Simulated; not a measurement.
# MgF2: which structure wins at one pressure, part 3 of 3

Which of rutile, fluorite has the lowest enthalpy for MgF2 at one common pressure? The runs shown use PAW and LAPW.

DFT PBE; a cell built from a prototype (rutile type), not taken from measurement. Earlier steps stand in the parts before.

## (7) More of the same log: fluorite relaxed under pressure, PAW files

Output, continued:

```text
SCF 5 converged in 7 iterations: F = -3545.076389 eV  dr2 = 2.32e-13
relax step   5: F+E_penalty+E_count = -3545.07638903 eV  Δ(F+E_penalty+E_count) = +7.044e-3 eV  max|allowed force component| = 7.469e-18 eV/Å  Δτ_max = 0.0000 Å  P = -0.583 GPa  Ω = 31.407 Å³  stress off target by 6.06e-1 GPa  SCF on the basis re-selected at this cell (its energy is not comparable with the rows above)  (7 SCF iters)
basis re-selected at this cell: Δ(F+E_penalty+E_count) = +7.044e-3 eV, ΔP = -0.578 GPa vs the last step (what re-selecting the basis moved, of the pressure what is left beyond the Pulay correction that the steps carried, after the strain that the cell walked since its last selection, with what the two solves' SCF thresholds leave and, on support functions, any second-order correction that the steps lacked; it is no measure of the basis error at this ecutwfc). The dense FFT grid was sized anew with the basis: this SCF ran on 24×24×24 points, the steps before it on 25×25×25, so part of this shift can come from that change (see relax.cell in the input reference). This SCF's stress stands 6.06e-1 GPa from its target on what of the cell is left free (relax.cell.stress_tol is 3.00e-2 GPa) and its largest allowed force component is 7.47e-18 eV/Å (relax.f_tol is 5.00e-3 eV/Å): not within both, so this SCF does not close the relaxation
Crystal: 3 atoms, lattice volume = 31.230 Å³
iter 1 solved again at ethr=2.64e-7 eV; its pass at ethr=3.10e-3 eV (dr2=6.34e-5 eV) is discarded
SCF iter   1: F=—  HF=-3545.077168 eV  |F-HF|=—  |Δ(HF+E_count)|=         —  Δρ=4.58e-4  dr2=6.59e-5  ethr=2.64e-7  ⟨swp⟩=2.0  Hψ=5233  notcnv=0
preconditioner: auto → none  [insulator: Δε(μ)=6.190 eV  Ē_g=19.997 eV  σ=0.080 eV  W_gap=1.00  n_scr=14 (ndim 8)  ℏωp=26.6 eV  f_vac=0.093  D(μ)=0.00/eV (n_scr^D=0)  ε∞_Penn≈2.8]
SCF iter   2: F=—  HF=-3545.077514 eV  |F-HF|=—  |Δ(HF+E_count)|=   3.47e-4  Δρ=1.93e-4  dr2=1.13e-5  ethr=2.64e-7  ⟨swp⟩=2.9  Hψ=1759  notcnv=0
SCF iter   3: F=—  HF=-3545.077512 eV  |F-HF|=—  |Δ(HF+E_count)|=   2.48e-6  Δρ=4.02e-5  dr2=3.03e-7  ethr=4.70e-8  ⟨swp⟩=2.6  Hψ=1506  notcnv=0
SCF iter   4: F=-3545.077512 eV  HF=-3545.077512 eV  |F-HF|=1.61e-7  |Δ(HF+E_count)|=   1.45e-7  Δρ=3.46e-5  dr2=1.85e-7  ethr=1.25e-9  ⟨swp⟩=5.2  Hψ=3880  notcnv=0
SCF 6 converged in 4 iterations: F = -3545.077512 eV  dr2 = 1.85e-7
relax step   6: F+E_penalty+E_count = -3545.07751189 eV  Δ(F+E_penalty+E_count) = -1.123e-3 eV  max|allowed force component| = 6.602e-18 eV/Å  Δτ_max = 0.0000 Å  P = +0.040 GPa  Ω = 31.230 Å³  energy of the carried Pulay correction = +8.201e-4 eV  (4 SCF iters, dr2 threshold 3.00e-7 eV, accepted)
iter 1 solved again at ethr=1.62e-8 eV; its pass at ethr=3.10e-3 eV (dr2=3.88e-6 eV) is discarded
SCF iter   1: F=—  HF=-3545.076288 eV  |F-HF|=—  |Δ(HF+E_count)|=         —  Δρ=9.08e-5  dr2=5.54e-7  ethr=1.62e-8  ⟨swp⟩=3.9  Hψ=7277  notcnv=0
preconditioner: auto → none  [insulator: Δε(μ)=6.195 eV  Ē_g=20.002 eV  σ=0.080 eV  W_gap=1.00  n_scr=14 (ndim 8)  ℏωp=26.6 eV  f_vac=0.093  D(μ)=0.00/eV (n_scr^D=0)  ε∞_Penn≈2.8]
SCF iter   2: F=—  HF=-3545.076664 eV  |F-HF|=—  |Δ(HF+E_count)|=   3.76e-4  Δρ=3.10e-5  dr2=9.23e-8  ethr=2.31e-9  ⟨swp⟩=2.0  Hψ=1568  notcnv=0
SCF iter   3: F=—  HF=-3545.076664 eV  |F-HF|=—  |Δ(HF+E_count)|=   2.56e-8  Δρ=1.69e-5  dr2=1.19e-8  ethr=3.85e-10  ⟨swp⟩=2.6  Hψ=1351  notcnv=0
SCF iter   4: F=—  HF=-3545.076664 eV  |F-HF|=—  |Δ(HF+E_count)|=   1.67e-8  Δρ=5.87e-6  dr2=2.01e-9  ethr=4.96e-11  ⟨swp⟩=2.0  Hψ=1542  notcnv=0
SCF iter   5: F=—  HF=-3545.076664 eV  |F-HF|=—  |Δ(HF+E_count)|=   1.83e-9  Δρ=1.74e-6  dr2=2.45e-10  ethr=8.38e-12  ⟨swp⟩=2.2  Hψ=1350  notcnv=0
SCF iter   6: F=-3545.076664 eV  HF=-3545.076664 eV  |F-HF|=2.27e-12  |Δ(HF+E_count)|=  1.54e-10  Δρ=2.25e-7  dr2=3.79e-12  ethr=1.00e-12  ⟨swp⟩=4.5  Hψ=4436  notcnv=0
SCF 7 converged in 6 iterations: F = -3545.076664 eV  dr2 = 3.79e-12
relax step   7: F+E_penalty+E_count = -3545.07666441 eV  Δ(F+E_penalty+E_count) = +8.475e-4 eV  max|allowed force component| = 6.216e-18 eV/Å  Δτ_max = 0.0000 Å  P = -0.000 GPa  Ω = 31.230 Å³  stress off target by 2.33e-2 GPa  SCF on the basis re-selected at this cell (its energy is not comparable with the rows above)  (6 SCF iters)
basis re-selected at this cell: Δ(F+E_penalty+E_count) = +8.475e-4 eV, ΔP = -0.040 GPa vs the last step (what re-selecting the basis moved, of the pressure what is left beyond the Pulay correction that the steps carried, after the strain that the cell walked since its last selection, with what the two solves' SCF thresholds leave and, on support functions, any second-order correction that the steps lacked; it is no measure of the basis error at this ecutwfc). This SCF's stress stands 2.33e-2 GPa from its target on what of the cell is left free (relax.cell.stress_tol is 3.00e-2 GPa) and its largest allowed force component is 6.22e-18 eV/Å (relax.f_tol is 5.00e-3 eV/Å): within both
SCF converged after 6 iterations
Free energy (F): -3545.076664 eV
Harris-Foulkes:  -3545.076664 eV  (|F-HF|=2.27e-12)
Internal energy: -3545.076664 eV  (E = F + TS)
E sigma→0 (E₀):  -3545.076664 eV
Fermi energy:    6.954022 eV
--- Per-component energies (eV) ---
  E_band       = -391.285261
  E_kinetic    = 493.290116
  E_local      = -2500.951118  (includes V_loc(G=0)·N_el)
  E_nonlocal   = 241.714457
  E_hartree    = 890.364645
  E_xc         = -190.326709
  E_vxc        = -244.239800  (∫ρ·V_xc dr)
  E_paw        = -694.467948  (= ΣΔE_a)
  E_vpaw       = -161.832389  (= ΣTr[D̂ρ^β])
  E_aug_tail   = 0.004191  (compensation charges beyond the density's cutoff)
  E_ewald      = -1784.704298
  E_smearing   = -0.000000  (= −TS)
  E_closure    = 0.000000  (closes the sum)
  Σ components = -3545.076664   (vs F -3545.076664, Δ=0.00e0)
--- Forces (eV/Å), atoms counted from 1 ---
  atom   1  Mg    -0.00000000     0.00000000     0.00000000
  atom   2  F      0.00000000     0.00000000     0.00000000
  atom   3  F     -0.00000000    -0.00000000    -0.00000000
  max |Σ_I F_I| component: 8.67e-19 eV/Å
--- Stress (GPa, compression-positive) ---
       -0.000312      -0.000000      -0.000000
       -0.000000      -0.000312      -0.000000
       -0.000000      -0.000000      -0.000312
  P = ⅓ Tr σ = -0.0003 GPa (-0.003 kbar)
--- Band table (eV; the first three rows and the last of 56) ---
  k-point 0: bands = ["-68.2242", "-34.9741", "-34.9741", "-34.9741", "-17.5175", "-15.7444", "1.1400", "1.1400", "1.1400", "3.0683", "3.0683", "3.0683", "9.8864", "18.4738", "18.4738", "18.4738"]
  k-point 1: bands = ["-68.2241", "-34.9754", "-34.9743", "-34.9743", "-17.4769", "-15.7782", "1.1395", "1.1651", "1.1651", "2.9090", "3.0112", "3.0112", "10.1789", "18.1772", "18.6082", "18.6082"]
  k-point 2: bands = ["-68.2239", "-34.9789", "-34.9747", "-34.9747", "-17.3598", "-15.8763", "1.1370", "1.2409", "1.2409", "2.5190", "2.8494", "2.8494", "10.9555", "17.5382", "18.9949", "18.9949"]
  k-point 55: bands = ["-68.2232", "-34.9857", "-34.9844", "-34.9788", "-16.5611", "-16.5103", "-0.2438", "-0.0081", "1.5803", "2.0133", "3.4338", "3.5623", "15.7181", "16.1743", "17.6238", "18.3467"]
--- Relaxed structure (5 steps of the walk, 5 accepted, 2 SCFs on fresh bases) ---
  F+E_penalty+E_count = -3545.07666441 eV   max|allowed force component| = 6.216e-18 eV/Å   (the final SCF, on the basis selected at the relaxed cell)
  cell:  # Å, volume = 31.2296 Å³
    - [1.719643139338191e-34, 2.499455559461029, 2.499455559461029]
    - [2.499455559461029, 7.5794108206962615e-34, 2.499455559461029]
    - [2.499455559461029, 2.499455559461029, 3.821529024671692e-34]
  atoms:
    - { symbol: Mg, position: [-2.300179491170757e-34, 3.3830227620754666e-34, 1.437770722331318e-36] }
    - { symbol: F, position: [0.25, 0.25, 0.25] }
    - { symbol: F, position: [0.7499999999999999, 0.7499999999999999, 0.7499999999999999] }
```

Wall time 18 s (2 threads of Intel Xeon at 2.50GHz (Skylake/Cascade Lake), shared host); peak memory 0.34 GiB.

Step by step:

| step | energy from step 1 (eV/cell) | largest force component (eV/Å) | pressure (GPa) | volume (Å³) |
| --- | --- | --- | --- | --- |
| 1 | 0.0000 | 0.0000 | -7.65 | 34.13 |
| 2 | -0.0571 | 0.0000 | -4.15 | 32.76 |
| 3 | -0.0820 | 0.0000 | 0.51 | 31.26 |
| 4 | -0.0815 | 0.0000 | 0.00 | 31.41 |
| 5 | -0.0745 | 0.0000 | -0.58 | 31.41 |
| 6 | -0.0756 | 0.0000 | 0.04 | 31.23 |
| 7 | -0.0747 | 0.0000 | 0.00 | 31.23 |

Step 1 is the start. Steps 5, 7 repeat the geometry before on a plane-wave basis chosen anew for that cell, so the energy can jump there without any move; the table keeps such jumps.

| input's cell | before | after | change |
| --- | --- | --- | --- |
| a (Å) | 3.641 | 3.535 | -2.9 % |
| b (Å) | 3.641 | 3.535 | -2.9 % |
| c (Å) | 3.641 | 3.535 | -2.9 % |
| volume (Å³/atom) | 11.38 | 10.41 | -8.5 % |

In short: pressure 0.00 GPa; gap on the k mesh 6.20 eV (an odd mesh misses the zone boundary).

## (8) Fluorite relaxed under pressure, LAPW

File input.yaml:

```yaml
crystal:
  lattice:
    - [0.0, 2.4994555595, 2.4994555595]
    - [2.4994555595, 0.0, 2.4994555595]
    - [2.4994555595, 2.4994555595, 0.0]
  atoms:
    - { symbol: Mg, position: [0.0, 0.0, 0.0] }
    - { symbol: F, position: [0.25, 0.25, 0.25] }
    - { symbol: F, position: [0.75, 0.75, 0.75] }
kpoints:
  mp_grid: { grid: [11, 11, 11] }
scf:
  occupations: { method: fermi_dirac, width: 0.08 }
hamiltonian:
  xc: pbe
  pseudopotentials: { kind: all_electron, lapw: { basis_error: 0.0005 } }
output:
  forces: true
  stress: true
  eigenvalues: true
relax:
  f_tol: 0.005
  max_steps: 12
  cell: { p_target: 0.023, stress_tol: 0.03 }
```

The run is started by

```sh
> dft run input.yaml --threads 2 --pin off --max-ram 5120MiB --backend cpu --events-out ev --progress --plain --runs-dir out
```

Standard output:

```text
The last accepted step is kept in <dir> (removed where the run ends without a failure and the disk answers)
LAPW: plane waves up to 9.589 Å⁻¹, error target 5.0e-4 eV per atom; small_component_spin mean_spin; F in spheres of 1.040 Å, 7 of its electrons in bands, Dirac shells []; Mg in spheres of 1.060 Å, 10 of its electrons in bands, Dirac shells []
[... 1 set-up line as earlier in the session ...]
Pseudopotentials: kind: all_electron
Pseudopotential: Mg, LAPW, valence charge 10, Koelling and Harmon's equation, gaussian nucleus
Pseudopotential: F, LAPW, valence charge 7, Koelling and Harmon's equation, gaussian nucleus
[... 5 set-up lines as earlier in the session ...]
Crystal: 3 atoms, lattice volume = 31.230 Å³
Basis set: ecut = 350.32247206065193 eV, 459 PW (Γ), exchange–correlation at level 2
Bands: 16, of which v1, the nominal top of the filled ones, is band 12 counted from 1 (11 counted from 0)
Symmetry: 48 space group operations
Space group: Fm-3m (ITA 225), of the structure as read, at distance tolerance 3.1e-5 Å
k-points: 56 of 1331
Non-local potential: Mg, projectors of the file, none
Non-local potential: F, projectors of the file, none
Initial density: superposition of atomic densities (chi_scale 0.1, normalization cell, long waves kept (reshape's long-wave potential 0.00 eV rms))
Initial wavefunctions: plane waves of lowest kinetic energy (no species holds an atomic orbital)
[... 1 set-up line as earlier in the session ...]
iter 1 solved again at ethr=6.18e-3 eV; its pass at ethr=1.00e-1 eV (dr2=1.48e0 eV) is discarded
SCF iter   1: F=—  HF=-10894.857261 eV  |F-HF|=—  |Δ(HF+E_count)|=         —  Δρ=6.71e-2  dr2=1.48e0  ethr=6.18e-3  ⟨swp⟩=2.0  Hψ=5718  notcnv=0
preconditioner: auto → none  [insulator: Δε(μ)=7.972 eV  Ē_g=21.517 eV  σ=0.080 eV  W_gap=1.00  n_scr=14 (ndim 8)  ℏωp=26.6 eV  f_vac=0.001  D(μ)=0.00/eV (n_scr^D=0)  ε∞_Penn≈2.5]
iter 2 solved again at ethr=7.56e-5 eV; its pass at ethr=6.17e-3 eV (dr2=1.81e-2 eV) is discarded
SCF iter   2: F=—  HF=-10893.645162 eV  |F-HF|=—  |Δ(HF+E_count)|=    1.21e0  Δρ=9.08e-3  dr2=1.81e-2  ethr=7.56e-5  ⟨swp⟩=2.1  Hψ=4733  notcnv=0
SCF iter   3: F=—  HF=-10893.496288 eV  |F-HF|=—  |Δ(HF+E_count)|=   1.49e-1  Δρ=1.18e-2  dr2=4.88e-2  ethr=7.54e-5  ⟨swp⟩=3.0  Hψ=3034  notcnv=0
SCF iter   4: F=—  HF=-10893.501436 eV  |F-HF|=—  |Δ(HF+E_count)|=         —  Δρ=1.19e-3  dr2=4.70e-4  ethr=7.54e-5  ⟨swp⟩=2.8  Hψ=2749  notcnv=0
the basis was enlarged: its passes take 425.7 KiB over the memory plan, 2 of 2 planned eigensolver slots
SCF iter   5: F=—  HF=-10893.502017 eV  |F-HF|=—  |Δ(HF+E_count)|=   5.82e-4  Δρ=2.40e-4  dr2=1.96e-5  ethr=1.96e-6  ⟨swp⟩=2.9  Hψ=2574  notcnv=0
SCF iter   6: F=—  HF=-10893.502032 eV  |F-HF|=—  |Δ(HF+E_count)|=   1.41e-5  Δρ=3.00e-5  dr2=3.09e-7  ethr=8.16e-8  ⟨swp⟩=2.9  Hψ=2530  notcnv=0
SCF iter   7: F=-10893.502031 eV  HF=-10893.502031 eV  |F-HF|=1.13e-8  |Δ(HF+E_count)|=   1.43e-7  Δρ=2.90e-6  dr2=2.17e-9  ethr=1.29e-9  ⟨swp⟩=2.9  Hψ=2570  notcnv=0
SCF 1 converged in 7 iterations: F = -10893.502031 eV  dr2 = 2.17e-9
relax step   1: F+E_penalty+E_count = -10893.50203147 eV  Δ(F+E_penalty+E_count) = +0.000e0 eV  max|allowed force component| = 1.927e-18 eV/Å  Δτ_max = 0.0000 Å  P = +0.058 GPa  Ω = 31.230 Å³  (7 SCF iters, accepted)
Crystal: 3 atoms, lattice volume = 31.234 Å³
Basis set: ecut = 350.2902004869584 eV, 459 PW (Γ), exchange–correlation at level 2
[... 2 set-up lines as earlier in the session ...]
iter 1 solved again at ethr=3.12e-11 eV; its pass at ethr=1.00e-1 eV (dr2=7.49e-9 eV) is discarded
SCF iter   1: F=—  HF=-10893.502026 eV  |F-HF|=—  |Δ(HF+E_count)|=         —  Δρ=4.77e-6  dr2=7.74e-9  ethr=3.12e-11  ⟨swp⟩=4.9  Hψ=5032  notcnv=0
preconditioner: auto → none  [insulator: Δε(μ)=6.183 eV  Ē_g=19.998 eV  σ=0.080 eV  W_gap=1.00  n_scr=14 (ndim 8)  ℏωp=26.6 eV  f_vac=0.096  D(μ)=0.00/eV (n_scr^D=0)  ε∞_Penn≈2.8]
iter 2 solved again at ethr=2.70e-12 eV; its pass at ethr=3.12e-11 eV (dr2=6.49e-10 eV) is discarded
SCF iter   2: F=-10893.502033 eV  HF=-10893.502033 eV  |F-HF|=6.64e-10  |Δ(HF+E_count)|=   6.82e-6  Δρ=1.58e-6  dr2=6.49e-10  ethr=2.70e-12  ⟨swp⟩=2.0  Hψ=4921  notcnv=0
SCF 2 converged in 2 iterations: F = -10893.502033 eV  dr2 = 6.49e-10
relax step   2: F+E_penalty+E_count = -10893.50203284 eV  Δ(F+E_penalty+E_count) = -1.373e-6 eV  max|allowed force component| = 3.084e-18 eV/Å  Δτ_max = 0.0000 Å  P = +0.044 GPa  Ω = 31.234 Å³  (2 SCF iters, accepted)
iter 1 solved again at ethr=2.63e-12 eV; its pass at ethr=1.00e-1 eV (dr2=6.30e-10 eV) is discarded
SCF iter   1: F=—  HF=-10893.502026 eV  |F-HF|=—  |Δ(HF+E_count)|=         —  Δρ=1.55e-6  dr2=5.91e-10  ethr=2.63e-12  ⟨swp⟩=4.5  Hψ=5168  notcnv=0
SCF iter   2: F=-10893.502033 eV  HF=-10893.502033 eV  |F-HF|=2.44e-10  |Δ(HF+E_count)|=   6.82e-6  Δρ=1.08e-6  dr2=3.55e-10  ethr=2.46e-12  ⟨swp⟩=4.0  Hψ=3360  notcnv=0
SCF 3 converged in 2 iterations: F = -10893.502033 eV  dr2 = 3.55e-10
relax step   3: F+E_penalty+E_count = -10893.50203284 eV  Δ(F+E_penalty+E_count) = -1.502e-9 eV  max|allowed force component| = 5.011e-18 eV/Å  Δτ_max = 0.0000 Å  P = +0.044 GPa  Ω = 31.234 Å³  stress off target by 2.06e-2 GPa  SCF on the basis re-selected at this cell (its energy is not comparable with the rows above)  (2 SCF iters)
basis re-selected at this cell: Δ(F+E_penalty+E_count) = -1.502e-9 eV, ΔP = -0.000 GPa vs the last step (what re-selecting the basis moved, after the strain that the cell walked since its last selection, with what the two solves' SCF thresholds leave and, on support functions, any second-order correction that the steps lacked; it is no measure of the basis error at this ecutwfc). This SCF's stress stands 2.06e-2 GPa from its target on what of the cell is left free (relax.cell.stress_tol is 3.00e-2 GPa) and its largest allowed force component is 5.01e-18 eV/Å (relax.f_tol is 5.00e-3 eV/Å): within both
SCF converged after 2 iterations
Free energy (F): -10893.502033 eV
Harris-Foulkes:  -10893.502033 eV  (|F-HF|=2.44e-10)
Internal energy: -10893.502033 eV  (E = F + TS)
E sigma→0 (E₀):  -10893.502033 eV
Fermi energy:    6.775482 eV
--- Per-component energies (eV) ---
  E_band       = -395.400118
  E_kinetic    = 10896.052195
  E_xc         = -1017.330949
  E_electrostatic = -20772.223279  (all electrons and nuclei)
  E_smearing   = -0.000000  (= −TS)
  E_closure    = 0.000000  (closes the sum)
  E_atoms      = -10878.253526  (free atoms, spherical and without spin; not in F)
  Σ components = -10893.502033   (vs F -10893.502033, Δ=0.00e0)
  Basis errors (estimates in eV, not in F): energy 2.1e-4 per atom: plane waves 1.9e-4 (1.1e-4 summed), levels above the bands 5.0e-73, relativity 1.1e-8, radial functions 2.2e-5, core shells 1.4e-7; eigenvalues (radial functions only) 1.3e-6; not estimated: angular momenta, meshes, grids; target (lapw.basis_error) 5.0e-4; muffin-tin radii F 1.040 Å, Mg 1.060 Å
--- Forces (eV/Å), atoms counted from 1 ---
  atom   1  Mg    -0.00000000     0.00000000    -0.00000000
  atom   2  F     -0.00000000    -0.00000000     0.00000000
  atom   3  F      0.00000000     0.00000000     0.00000000
  max |Σ_I F_I| component: 2.31e-18 eV/Å
--- Stress (GPa, compression-positive) ---
        0.043564      -0.000000      -0.000000
       -0.000000       0.043564      -0.000000
       -0.000000      -0.000000       0.043564
  P = ⅓ Tr σ = 0.0436 GPa (0.436 kbar)
--- Band table (eV; the first three rows and the last of 56) ---
  k-point 0: bands = ["-68.3972", "-35.1474", "-35.1474", "-35.1474", "-17.6852", "-15.9138", "0.9703", "0.9703", "0.9703", "2.8973", "2.8973", "2.8973", "9.7008", "18.2942", "18.2942", "18.2942"]
  k-point 1: bands = ["-68.3971", "-35.1487", "-35.1475", "-35.1475", "-17.6447", "-15.9475", "0.9695", "0.9953", "0.9953", "2.7368", "2.8398", "2.8398", "9.9937", "17.9991", "18.4289", "18.4289"]
  k-point 2: bands = ["-68.3970", "-35.1521", "-35.1480", "-35.1480", "-17.5280", "-16.0458", "0.9665", "1.0709", "1.0709", "2.3471", "2.6779", "2.6779", "10.7716", "17.3624", "18.8167", "18.8167"]
  k-point 55: bands = ["-68.3962", "-35.1590", "-35.1576", "-35.1521", "-16.7312", "-16.6803", "-0.4138", "-0.1785", "1.4094", "1.8420", "3.2625", "3.3908", "15.5448", "16.0032", "17.4418", "18.1672"]
--- Relaxed structure (2 steps of the walk, 2 accepted, 1 SCFs on fresh bases) ---
  F+E_penalty+E_count = -10893.50203284 eV   max|allowed force component| = 5.011e-18 eV/Å   (the final SCF, on the basis selected at the relaxed cell)
  cell:  # Å, volume = 31.2339 Å³
    - [-2.4680708284338016e-35, 2.499570691905161, 2.499570691905161]
    - [2.499570691905161, -3.3836454905947274e-35, 2.499570691905161]
    - [2.499570691905161, 2.499570691905161, -3.3040303025807337e-35]
  atoms:
    - { symbol: Mg, position: [6.688713393930389e-37, 3.009921027268674e-37, 1.0367505760592103e-36] }
    - { symbol: F, position: [0.25, 0.25, 0.25] }
    - { symbol: F, position: [0.7500000000000001, 0.7500000000000001, 0.7500000000000001] }
```

Wall time 34 s (2 threads of Intel Xeon at 2.50GHz (Skylake/Cascade Lake), shared host); peak memory 0.41 GiB.

Relaxation path:

| step | energy from step 1 (eV/cell) | largest force component (eV/Å) | pressure (GPa) | volume (Å³) |
| --- | --- | --- | --- | --- |
| 1 | 0.0000 | 0.0000 | 0.06 | 31.23 |
| 2 | 0.0000 | 0.0000 | 0.04 | 31.23 |
| 3 | 0.0000 | 0.0000 | 0.04 | 31.23 |

Step 1 is the start. Step 3 repeats the geometry before on a plane-wave basis chosen anew for that cell, so the energy can jump there without any move; the table keeps such jumps.

| input's cell | before | after | change |
| --- | --- | --- | --- |
| a (Å) | 3.535 | 3.535 | +0.0 % |
| b (Å) | 3.535 | 3.535 | +0.0 % |
| c (Å) | 3.535 | 3.535 | +0.0 % |
| volume (Å³/atom) | 10.41 | 10.41 | +0.0 % |

Result: pressure 0.04 GPa; gap on the k mesh 6.18 eV (an odd mesh misses the zone boundary).

## (9) Side by side

Enthalpy per atom, H = F + pV at p = 0.023 GPa, from each method's lowest phase:

```
             method     start  space group, start → end  volume (Å³/atom)  pressure (GPa)  enthalpy (meV/atom)
LAPW, at PAW's cell    rutile                  P4_2/mnm            11.376             0.1                  0.0
               LAPW  fluorite             Fm-3m → Fm-3m            10.411             0.0                157.7
                PAW    rutile       P4_2/mnm → P4_2/mnm            11.376             0.0                  0.0
                PAW  fluorite             Fm-3m → Fm-3m            10.410             0.0                159.4
```

## (10) Summary of results

This closing draws on all 3 parts.

| quantity | value |
| --- | --- |
| pressure | 0.023 GPa |
| lowest (LAPW) | rutile, 157.7 meV/atom under fluorite |
| lowest (PAW) | rutile, 159.4 meV/atom under fluorite |

What this shows: By LAPW the order is rutile < fluorite. By PAW the order is rutile < fluorite. The methods agree on the lowest phase. Only these structures were tried, with electrons smeared by 0.08 eV and without vibrations, so the true ground state may be another. The k meshes differ between phases and weren't tested, which can move differences by some meV.
